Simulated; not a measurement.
**An O vacancy in monoclinic HfO2, 95 atoms, charge +2 (first site at 0.464, 0.419, 0.580 in fractions of the cell)**

All numbers come from an electronic-structure code (PAW, plane waves, no spin–orbit coupling) at the single k point (¼, ¼, ¼) without its symmetry partners. The atoms were relaxed with PBEsol in a fixed cell; other functionals are single points on those atoms unless said otherwise. The valence top and gap of the host come from its small cell on a dense mesh, with the band extrema sought between the mesh points, lined up by the mean potential, PBEsol gap 3.97 eV, r²SCAN gap 4.58 eV. The charge correction uses an assumed dielectric constant of 18.

Cell: a = 10.192 Å, b = 10.353 Å, c = 10.541 Å, α = 90.00°, β = 99.61°, γ = 90.00°.

Nearest atoms after relaxation, from the placed atom (for vacancies from the middle of the vacant sites): O at 2.17 Å, Hf at 2.27 Å, Hf at 2.28 Å, Hf at 2.30 Å, O at 2.41 Å, O at 2.52 Å, O at 2.68 Å, O at 2.69 Å.

Chemical potentials μ are those of reference phases of the elements at zero temperature by the same functional (the usual solids, diamond for C, grey Sn, and the molecules H2, N2, O2, F2, Cl2, Br2 and S8).

```tsv
functional	E(defect) − E(host) − Σ nμ + q·E_VBM (eV)	monopole (eV)	alignment (eV)	formation energy at E_F = VBM (eV)	moment (μB)	wall time, shared host
PBEsol	0.68	0.44	-0.17	0.95	0.0	34 s on NVIDIA H100 (relaxation)
```

Question: Estimate the formation energy and moment that r²SCAN gives on these atoms.

Answer: 0.67 eV at E_F = VBM (0.39 eV before the monopole term 0.44 eV and the alignment -0.16 eV), moment 0.0 μB.

r²SCAN one-electron levels near the gap (the ten most localised at most), from the host's valence top, not corrected for the charge's images:

```csv
level (eV),spin,filling,atoms sharing it,element of the atom with most weight
-0.29,up,1.00,33.6,spread
-0.29,down,1.00,33.6,spread
-0.16,up,1.00,17.7,O
-0.16,down,1.00,17.7,O
-0.07,up,1.00,19.8,O
-0.07,down,1.00,19.8,O
3.99,up,0.00,9.9,Hf
3.99,down,0.00,9.9,Hf
4.79,up,0.00,45.3,spread
4.79,down,0.00,45.3,spread
```

All elements are taken at their own reference at once; growth conditions shift these energies, within the limits that competing phases set.

One k point and a cell of this size can leave errors of several tenths of an eV in such numbers.
